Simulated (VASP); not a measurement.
# Al₁₂C: convergence, nudged elastic band

Al₁₂C, slab, 13 atoms in the cell. PBE, nudged elastic band; PAW potentials Al, C (PBE set). VASP 6.6.1.

Wanted: barrier within 0.02 eV.

Path: C hops from a hollow site to the next hollow site of Al(100); Moving images: 3.

The series start from Force threshold EDIFFG (eV/Å): -0.05; Optimiser of the band: quasi-Newton, POTIM 0.3; Spring constant SPRING: -5; First guess of the path: IDPP; Moving images: 3. Each series keeps the choices made before it, and each single choice may use up half of a tolerance. Times cover all steps of a run.

## Force threshold EDIFFG (eV/Å)

| Force threshold EDIFFG (eV/Å) | Barrier (eV) | Time (s) |
|---|---|---|
| -0.3 | 1.196 | 681 |
| -0.1 | 1.153 | 1127 |
| -0.05 (reference) | 1.148 | 2260 |
| -0.02 | no result | 2496 |

Chosen: -0.1, the loosest value from which every tighter one stays within half of the tolerance (runs without a result left aside).

## Optimiser of the band

| Optimiser of the band | Barrier (eV) | Time (s) |
|---|---|---|
| quasi-Newton, POTIM 0.3 | 1.153 | 1127 |
| quasi-Newton, POTIM 0.5 | 1.152 | 931 |
| quasi-Newton, POTIM 0.3, 2 steps kept | 1.156 | 1130 |
| velocity quench, POTIM 0.1 | 1.148 | 1165 |
| damped dynamics, POTIM 0.2, SMASS 0.8 | 1.147 | 1388 |
| damped dynamics, POTIM 0.1, SMASS 2 (steepest descent) | no result | 2888 |

Chosen: quasi-Newton, POTIM 0.5; it saves 196.7 s of 1127.

## All choices together

| Input | Barrier (eV) | Time (s) |
|---|---|---|
| conjugate gradient (naive) | no result | 1798 |
| chosen settings | 1.152 | 931 |
| reference settings throughout | 1.148 | 2260 |

The tolerance is met.

The naive input against the chosen one: IBRION 2 instead of 1; NSW 60 instead of 200; EDIFFG -0.05 instead of -0.1.

## The input

INCAR.step1:
```
ALGO = Normal ; EDIFF = 1E-6
EDIFFG = -0.02 ; ENCUT = 400
IBRION = 2 ; ISIF = 2
ISMEAR = 1 ; KPAR = 3
LASPH = True ; LCHARG = False
LREAL = False ; LWAVE = False
NELM = 100 ; NSW = 100
POTIM = 0.5 ; PREC = Normal
SIGMA = 0.1
```

INCAR.step3, as INCAR.step1 but for:
```
- EDIFFG = -0.02
- IBRION = 2
- ISIF = 2
- KPAR = 3
- NSW = 100
+ EDIFFG = -0.1
+ IBRION = 1
+ IMAGES = 3
+ KPAR = 2
+ NSW = 200
+ SPRING = -5
```

KPOINTS:
```
k-points
0
Gamma
  3 3 1
```

00/POSCAR:
```
Al12C
1.0
    5.7270133843      0.0000000000      0.0000000000
    0.0000000000      5.7270133843      0.0000000000
    0.0000000000      0.0000000000     19.2196100000
Al C
12 1
Selective dynamics
Direct
    0.0000000000      0.0000000000      0.3121811525  F F F
    0.5000000000      0.0000000000      0.3121811525  F F F
    0.0000000000      0.5000000000      0.3121811525  F F F
    0.5000000000      0.5000000000      0.3121811525  F F F
    0.2500000000      0.2500000000      0.4190311146  T T T
    0.7500000000      0.2500000000      0.4144004274  T T T
    0.2500000000      0.7500000000      0.4144004274  T T T
    0.7500000000      0.7500000000      0.4153268948  T T T
    0.9912605268      0.9912605268      0.5364686009  T T T
    0.5087394732      0.9912605268      0.5364686009  T T T
    0.9912605268      0.5087394732      0.5364686009  T T T
    0.5087394732      0.5087394732      0.5364686009  T T T
    0.2500000000      0.2500000000      0.5275432133  T T T
```

01/POSCAR:
```
Al12C
1.0
    5.7270133843      0.0000000000      0.0000000000
    0.0000000000      5.7270133843      0.0000000000
    0.0000000000      0.0000000000     19.2196100000
Al C
12 1
Selective dynamics
Direct
    0.0000000000      0.0000000000      0.3121811525  F F F
    0.5000000000      0.0000000000      0.3121811525  F F F
    0.0000000000      0.5000000000      0.3121811525  F F F
    0.5000000000      0.5000000000      0.3121811525  F F F
    0.2522336337      0.2500183120      0.4153228825  T T T
    0.7488377368      0.2500071083      0.4155242683  T T T
    0.2503561611      0.7497319223      0.4144016299  T T T
    0.7489603023      0.7498976235      0.4146302641  T T T
    0.9805045924      0.9560249436      0.5379786005  T T T
    0.4984874519      0.9948427654      0.5363086302  T T T
    0.9805874874      0.5438462307      0.5379733288  T T T
    0.4984886829      0.5051585565      0.5363078268  T T T
    0.1295218970      0.2504711991      0.5284375199  T T T
```

02/POSCAR:
```
Al12C
1.0
    5.7270133843      0.0000000000      0.0000000000
    0.0000000000      5.7270133843      0.0000000000
    0.0000000000      0.0000000000     19.2196100000
Al C
12 1
Selective dynamics
Direct
    0.0000000000      0.0000000000      0.3121811525  F F F
    0.5000000000      0.0000000000      0.3121811525  F F F
    0.0000000000      0.5000000000      0.3121811525  F F F
    0.5000000000      0.5000000000      0.3121811525  F F F
    0.2532641334      0.2500215441      0.4153506661  T T T
    0.7468099472      0.2500216436      0.4152517075  T T T
    0.2511733071      0.7497108140      0.4143361989  T T T
    0.7488587230      0.7497074728      0.4142844177  T T T
    0.9982710311      0.9396282303      0.5393672932  T T T
    0.5040083233      0.9928311870      0.5363768075  T T T
    0.9982731021      0.5597892705      0.5393408064  T T T
    0.5040055572      0.5071732334      0.5363755402  T T T
   -0.0004725297      0.2511200754      0.5262989136  T T T
```

03/POSCAR:
```
Al12C
1.0
    5.7270133843      0.0000000000      0.0000000000
    0.0000000000      5.7270133843      0.0000000000
    0.0000000000      0.0000000000     19.2196100000
Al C
12 1
Selective dynamics
Direct
    0.0000000000      0.0000000000      0.3121811525  F F F
    0.5000000000      0.0000000000      0.3121811525  F F F
    0.0000000000      0.5000000000      0.3121811525  F F F
    0.5000000000      0.5000000000      0.3121811525  F F F
    0.2511684263      0.2500081711      0.4155372342  T T T
    0.7477750099      0.2500185129      0.4153101438  T T T
    0.2510444179      0.7499059577      0.4146359615  T T T
    0.7496488053      0.7497318394      0.4143960765  T T T
    1.0191823523      0.9560097768      0.5379783699  T T T
    0.5023464393      0.9948411632      0.5363080341  T T T
    1.0190972728      0.5438574154      0.5379727121  T T T
    0.5023450002      0.5051603515      0.5363071102  T T T
   -0.1297041930      0.2504690635      0.5284366125  T T T
```

04/POSCAR:
```
Al12C
1.0
    5.7270133843      0.0000000000      0.0000000000
    0.0000000000      5.7270133843      0.0000000000
    0.0000000000      0.0000000000     19.2196100000
Al C
12 1
Selective dynamics
Direct
    0.0000000000      0.0000000000      0.3121811525  F F F
    0.5000000000      0.0000000000      0.3121811525  F F F
    0.0000000000      0.5000000000      0.3121811525  F F F
    0.5000000000      0.5000000000      0.3121811525  F F F
    0.2500000000      0.2500000000      0.4144002809  T T T
    0.7500000000      0.2500000000      0.4190306210  T T T
    0.2500000000      0.7500000000      0.4153270686  T T T
    0.7500000000      0.7500000000      0.4144002809  T T T
    1.0087391278      0.9912608722      0.5364676437  T T T
    0.4912608722      0.9912608722      0.5364676437  T T T
    1.0087391278      0.5087391278      0.5364676437  T T T
    0.4912608722      0.5087391278      0.5364676437  T T T
   -0.2500000000      0.2500000000      0.5275424558  T T T
```

POSCAR.step1:
```
Al12C
1.0
    5.7270133843      0.0000000000      0.0000000000
    0.0000000000      5.7270133843      0.0000000000
    0.0000000000      0.0000000000     19.2196100000
Al C
12 1
Selective dynamics
Direct
    0.0000000000      0.0000000000      0.3121811525  F F F
    0.5000000000      0.0000000000      0.3121811525  F F F
    0.0000000000      0.5000000000      0.3121811525  F F F
    0.5000000000      0.5000000000      0.3121811525  F F F
    0.2500000000      0.2500000000      0.4175321456  T T T
    0.7500000000      0.2500000000      0.4175321456  T T T
    0.2500000000      0.7500000000      0.4175321456  T T T
    0.7500000000      0.7500000000      0.4175321456  T T T
    0.0000000000      0.0000000000      0.5228831386  T T T
    0.5000000000      0.0000000000      0.5228831386  T T T
    0.0000000000      0.5000000000      0.5228831386  T T T
    0.5000000000      0.5000000000      0.5228831386  T T T
    0.2500000000      0.2500000000      0.5488982347  T T T
```

POSCAR.step2:
```
Al12C
1.0
    5.7270133843      0.0000000000      0.0000000000
    0.0000000000      5.7270133843      0.0000000000
    0.0000000000      0.0000000000     19.2196100000
Al C
12 1
Selective dynamics
Direct
    0.0000000000      0.0000000000      0.3121811525  F F F
    0.5000000000      0.0000000000      0.3121811525  F F F
    0.0000000000      0.5000000000      0.3121811525  F F F
    0.5000000000      0.5000000000      0.3121811525  F F F
    0.2500000000      0.2500000000      0.4175321456  T T T
    0.7500000000      0.2500000000      0.4175321456  T T T
    0.2500000000      0.7500000000      0.4175321456  T T T
    0.7500000000      0.7500000000      0.4175321456  T T T
    0.0000000000      0.0000000000      0.5228831386  T T T
    0.5000000000      0.0000000000      0.5228831386  T T T
    0.0000000000      0.5000000000      0.5228831386  T T T
    0.5000000000      0.5000000000      0.5228831386  T T T
   -0.2500000000      0.2500000000      0.5488982347  T T T
```

Commands (each step's output is kept before the next begins):
```
cat potpaw_PBE.64/Al/POTCAR potpaw_PBE.64/C/POTCAR > POTCAR
cp INCAR.step1 INCAR
cp POSCAR.step1 POSCAR
mpirun -np 6 vasp_std > vasp.out
cp POSCAR.step2 POSCAR
mpirun -np 6 vasp_std > vasp.out
# 00 and 04 hold the relaxed ends; the images between are interpolated (pair-distance (IDPP))
cp INCAR.step3 INCAR
mpirun -np 6 vasp_std > vasp.out
```

Limits: the slab is thin and the surface cell small, so the value carries both errors.

The chosen input took VASP 6.6.1 931 s on 6 cores (Intel Xeon Platinum 8488C (Sapphire Rapids)), a shared host.
